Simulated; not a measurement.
Method: DFT PBE, scalar-relativistic, plane waves, PAW. Settings: cutoff 420 eV, Γ-centred meshes spaced at most about 0.3 Å⁻¹, and about 0.25 Å⁻¹ or finer for metals (2π included), Gaussian smearing. No spin polarisation in the final relaxations.

All energies are static (0 K, no zero-point motion). All come from trial cells, and lower structures may exist.

**Question.** Order these relaxed structures of ZrBr by energy, lowest first, with the energy over the lowest of them.
A. Space group Pm-3m (No. 221), cubic, a = 3.441 Å. Zr is surrounded by 8 Br at 2.98 Å and 6 Zr at 3.44 Å; Br is surrounded by 8 Zr at 2.98 Å and 6 Br at 3.44 Å.
B. Space group Fm-3m (No. 225), cubic, a = 5.582 Å. Zr has 6 Br at 2.79 Å; Br has 6 Zr at 2.79 Å.
C. Space group P4/nmm (No. 129), tetragonal, a = 3.299 Å, c = 10.015 Å. Zr is surrounded by 4 Br at 2.91 Å and 8 Zr at 3.30–3.31 Å; Br has 4 Zr at 2.91 Å and 4 Br at 3.30 Å.

**Answer.** C (0 meV/atom), A (657 meV/atom), B (856 meV/atom). Forms: C P4/nmm; A caesium chloride type, Pm-3m; B rock salt type, Fm-3m. Counting Br atoms around Zr (those within 1.25 times the shortest such distance or 1.15 times the sum of covalent radii): C has Zr 4; A has Zr 8; B has Zr 6.

No dispersion correction is applied, so the spacing and binding between layers, chains or molecules are poorly described (P4/nmm), and this can change margins and order among such cells. In Pm-3m, Fm-3m an odd number of electrons in the primitive cell allows no gap without spin; a larger cell or a magnetic state could open one. A magnetic state wasn't ruled out in cells without spin, among them Pm-3m, Fm-3m. Cells relaxed within their symmetry can be saddle points. The part of the Crystallography Open Database at hand lists ZrBr in space group No. 166, which no cell shown has. Some candidate types were left out of the draw beforehand, so a known form may be missing.

Run times: 3 of the runs behind this (PBE cell relaxation; inputs of 2 to 4 atoms) took 6.2 s to 3.1 min of wall time each, on one thread of Intel Xeon 6975P-C (Granite Rapids) or Intel Xeon Platinum 8375C (Ice Lake). Launch command: `dft run input.yaml --threads 1 --pin off --max-ram 2048MiB --backend cpu --events-out ev --progress --plain --runs-dir out`. The hosts were shared, so the times are rough. The program was a development build.
